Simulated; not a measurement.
# Fe started on a Ga site in zincblende GaP, 64 atoms, charge +1

All numbers come from an electronic-structure code (PAW, plane waves, no spin–orbit coupling) at the single k point (¼, ¼, ¼) without its symmetry partners. The atoms were relaxed with PBEsol in a fixed cell; other functionals are single points on those atoms unless said otherwise. The valence top and gap of the host come from its small cell on a dense mesh, with the band extrema sought between the mesh points, lined up by the mean potential, PBEsol gap 1.45 eV, HSE06 gap 2.24 eV. The charge correction uses an assumed dielectric constant of 11.1.

Cell: a = 10.877 Å, b = 10.877 Å, c = 10.877 Å, α = 90.00°, β = 90.00°, γ = 90.00°.

Nearest atoms after relaxation, from the placed atom (for vacancies from the middle of the vacant sites): P at 2.16 Å, P at 2.16 Å, P at 2.16 Å, P at 2.16 Å.

Chemical potentials μ are those of reference phases of the elements at zero temperature by the same functional (the usual solids, diamond for C, grey Sn, and the molecules H2, N2, O2, F2, Cl2, Br2 and S8).

```tsv
functional	E(defect) − E(host) − Σ nμ + q·E_VBM (eV)	monopole (eV)	alignment (eV)	formation energy at E_F = VBM (eV)	moment (μB)	wall time, shared host
PBEsol	1.52	0.17	-0.01	1.68	0 (no spin)	4.7 s on NVIDIA GB200 (relaxation)
```

(1) Estimate the formation energy and moment that HSE06 gives on these atoms.

(2) How does the monopole term follow by hand for this cubic cell?

HSE06 one-electron levels near the gap (the ten most localised at most), from the host's valence top, not corrected for the charge's images:

| level (eV) | spin | filling | atoms sharing it | element of the atom with most weight |
| --- | --- | --- | --- | --- |
| 1.11 | both | 0.00 | 4.6 | Fe |
| 1.22 | both | 0.00 | 5.5 | Fe |
| 1.22 | both | 0.00 | 5.5 | Fe |

The charge may sit partly in a band of the host, at the cell's one k point and not at the band edge; then the formation energy is too high and the charge correction doesn't apply as it stands.

All elements are taken at their own reference at once; growth conditions shift these energies, within the limits that competing phases set.

The runs had no spin; a d shell or close levels can favour a state with a moment.

One k point and a cell of this size can leave errors of several tenths of an eV in such numbers.

## Answers

(1) 2.53 eV at E_F = VBM (2.35 eV before the monopole term 0.17 eV and the alignment 0.01 eV), moment 0 (no spin).

(2) q²·α·e²/(4πε₀)/(2εL) with the Madelung constant α = 2.837 and e²/4πε₀ = 14.40 eV·Å: 1 × 2.837 × 14.40 / (2 × 11.1 × 10.877) = 0.17 eV.

The three empty Fe-weighted levels at 1.11 and 1.22 eV lie near the middle of the HSE06 gap and look like the t2 set of a tetrahedral d shell. These orbitals point towards the phosphorus neighbours and are σ-antibonding with P 3p, which puts them above the more weakly interacting e orbitals. Their small one-plus-two splitting probably reflects the trigonal direction of the sampled k point rather than a Jahn–Teller distortion.

With the t2 set empty, the Fe–P distances of 2.16 Å are clearly shorter than the host's Ga–P bond. This contraction suggests a low-spin shell, whereas substitutional iron in III–V phosphides is known to be high-spin. The likely cause is the imposed spin pairing, which removes the exchange splitting that would put electrons into t2 and lengthen the bonds. The higher formation energy in HSE06 may partly reflect a larger exchange penalty for that pairing. The empty levels are one-electron energies, so they do not locate a donor or acceptor transition.
